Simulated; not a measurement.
Runs of the program on TiSe. The structure is cubic, space group F-43m (No. 216). Conventional cell: a = 6.206 Å, b = 6.206 Å, c = 6.206 Å, α = 90.00°, β = 90.00°, γ = 90.00°. Ti (site symmetry -43m) has 4 Se at 2.69 Å as nearest neighbours. Se (site symmetry -43m) has 4 Ti at 2.69 Å as nearest neighbours. The cell comes from a database or a generator and needn't be the stable form of this composition.

```csv
level,spin,U,fixed moment (μB),gap on the mesh (eV),pressure (GPa),moment (μB)
PBE+U,"collinear, random start",Ti d U = 3 eV,-,1.51,(a),2.00
PBEsol+U,"collinear, random start",Ti d U = 4 eV,-,1.65,-1.4,2.00
PBEsol+U,"collinear, ferromagnetic start",Ti d U = 2 eV,3.0,-,-3.1,-
PBEsol+U,"collinear, random start",Ti d U = 2 eV,-,(b),-3.8,2.00
PBEsol+U,"collinear, ferromagnetic start",Ti d U = 4 eV,-,1.65,-1.4,2.00
```

Alike in all rows: task single point; potentials or basis all-electron LAPW, scalar-relativistic; cell as given; k mesh 5 × 5 × 5; cutoff (eV) 236; smearing gaussian 0.05 eV; basis error allowed 0.001 eV/atom.

**Question.** Fill in the values left out.

**Answer.** (a) -0.4; (b) 0.81.

Caveats: U is the effective U less J, on atomic orbitals that reach past the spheres; an odd mesh through Γ misses points on the zone boundary, where band edges often lie (some runs); the total moment is fixed, so each spin has its own Fermi level (some runs).

A k mesh can miss the band edges, and the runs leave out spin-orbit coupling on Se.

Wall times with 2 atoms in the input: PBEsol+U single point (4 runs), 18 to 56 s each; PBE+U single point, 56 s. They ran on one thread of Arm Neoverse V1. Launch command: `dft run input.yaml --threads 1 --pin off --max-ram 3072MiB --backend cpu --events-out ev --progress --plain --runs-dir out`. This isn't a like-for-like benchmark. The hosts were shared, so the times are rough. The program was a development build.
